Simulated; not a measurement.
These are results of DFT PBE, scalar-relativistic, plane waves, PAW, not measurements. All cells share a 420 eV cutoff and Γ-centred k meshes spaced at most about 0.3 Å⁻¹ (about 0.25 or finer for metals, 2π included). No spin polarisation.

All energies are static (0 K, no zero-point motion).

**Question.** Which of these relaxed structures of Be2Re2Ge3P2 is the lowest in energy?
A.

Space group P4mm (No. 99). a = 4.254 Å, b = 4.254 Å, c = 7.935 Å, α = 90.00°, β = 90.00°, γ = 90.00°
| atom | site | symmetry | x | y | z |
| --- | --- | --- | --- | --- | --- |
| Be | 2c | 2mm. | 0.0000 | 0.5000 | 0.9794 |
| Re | 2c | 2mm. | 0.0000 | 0.5000 | 0.6910 |
| Ge | 2c | 2mm. | 0.0000 | 0.5000 | 0.2611 |
| Ge | 1a | 4mm | 0.0000 | 0.0000 | 0.4648 |
| P | 1a | 4mm | 0.0000 | 0.0000 | 0.8468 |
| P | 1b | 4mm | 0.5000 | 0.5000 | 0.5533 |

B.

Space group P-3m1 (No. 164). a = 3.020 Å, b = 3.020 Å, c = 16.599 Å, α = 90.00°, β = 90.00°, γ = 120.00°
```
atom  site  symmetry       x       y       z
  Be    2d       3m. 0.3333  0.6667  0.6054
  Re    2d       3m. 0.3333  0.6667  0.9330
  Ge    2d       3m. 0.3333  0.6667  0.2910
  Ge    1b      -3m. 0.0000  0.0000  0.5000
   P    2c       3m. 0.0000  0.0000  0.1652
```

C.

Space group P-3m1 (No. 164). a = 3.018 Å, b = 3.018 Å, c = 16.011 Å, α = 90.00°, β = 90.00°, γ = 120.00°
```tsv
atom	site	symmetry	x	y	z
Be	2c	3m.	0.0000	0.0000	0.1389
Re	2d	3m.	0.3333	0.6667	0.6241
Ge	2d	3m.	0.3333	0.6667	0.2542
Ge	1b	-3m.	0.0000	0.0000	0.5000
P	2d	3m.	0.3333	0.6667	0.9511
```

**Answer.** B. The next of these, A, lies 58 meV/atom higher. Counting Be, Ge or Re atoms around P (for each partner element, those within 1.25 times its shortest distance or 1.15 times the sum of covalent radii, where it is the nearest in units of that sum or under 1.3; a plus sign parts groups by distance over the sum of covalent radii; a slash parts the counts of unlike sites): B has P 3+3; A has P 4/4+4; C has P 3. C holds P–P nets (shortest 2.34 Å) (bonds between like non-metal atoms; other contacts aren't counted). All come from invented guesses. The lowest form computed isn't among them: it has space group P-3m1 (No. 164), 14.2 Å³/atom and lies 45 meV/atom below the best shown. Even the lowest of the cells shown lies +0.25 eV/atom against the elements.

These runs have no spin–orbit coupling, which can matter for Re. Cells relaxed within their symmetry can be saddle points. Some types were kept out of the candidates beforehand, so the set may lack a known form.
